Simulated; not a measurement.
This NbIn2Se3 structure is the end of a relaxation. The cell was found from a proposed guess, not taken from experiment.

All numbers below come from DFT PBE, scalar-relativistic, plane waves, PAW. Cutoff 420 eV, Γ-centred mesh, Gaussian smearing, no spin polarisation.

```
CELL_PARAMETERS angstrom
3.65202 0.00000 0.00000
-1.82601 3.16275 0.00000
0.00000 0.00000 13.73361
ATOMIC_POSITIONS crystal
Nb 0.00000 0.00000 0.00000
In 0.33333 0.66667 0.64358
In 0.66667 0.33333 0.35642
Se 0.33333 0.66667 0.11681
Se 0.66667 0.33333 0.88319
Se 0.00000 0.00000 0.50000
```

The zero of energy is the elements' standard structures at the same level; no fitted shifts are applied.

(1) Find its symmetry and describe it.

(2) How far does it lie from the elements in energy?

(3) Is it a metal?

Results:

(1) P-3m1 (No. 164). Conventional cell: a = 3.652 Å, c = 13.734 Å. Nb has 6 Se at 2.65 Å; around In lie 3 Se at 2.89 Å; Se on a site of symmetry 3m is surrounded by 3 Nb at 2.65 Å; Se on a site of symmetry -3m has 6 In at 2.89 Å and 6 Se at 3.65 Å.

(2) −0.48 eV/atom.

(3) Yes, bands cross the Fermi level on the 12×12×4 mesh.

The last run used a 12×12×4 mesh (in the run's order of axes) for its 6-atom cell and Gaussian smearing of 0.10 eV. Weakly bound directions are ill-defined at this level, which has no dispersion term. An odd number of electrons in the primitive cell allows no gap without spin; a larger cell or a magnetic state could open one. The cell is a metal run without spin, though a test with spin on the coarse mesh kept 0.4 μB a cell, so a magnetic state probably lies lower. The reference form of Se is held partly by dispersion forces, which this level lacks. Symmetry constrained the relaxation, so the result can be a saddle point. Another cell of the same search, in Pmn2_1, lies 94 meV/atom lower, so this cell isn't the stable form at this level.

Wall time of the runs, where recorded: PBE single point (6 atoms), 25 s on one thread; PBE cell relaxation (4 runs, 6 to 12 atoms), 15 s to 9.2 min each on 1 to 4 threads. They ran on AMD EPYC 7R43 (Zen 3). Launch command of the longest: `dft run input.yaml --threads 1 --pin off --max-ram 2560MiB --backend cpu --events-out ev --progress --plain --runs-dir out`. The times give a sense of scale, and aren't a controlled comparison. The hosts were shared, so the times are rough. The program was a development build.
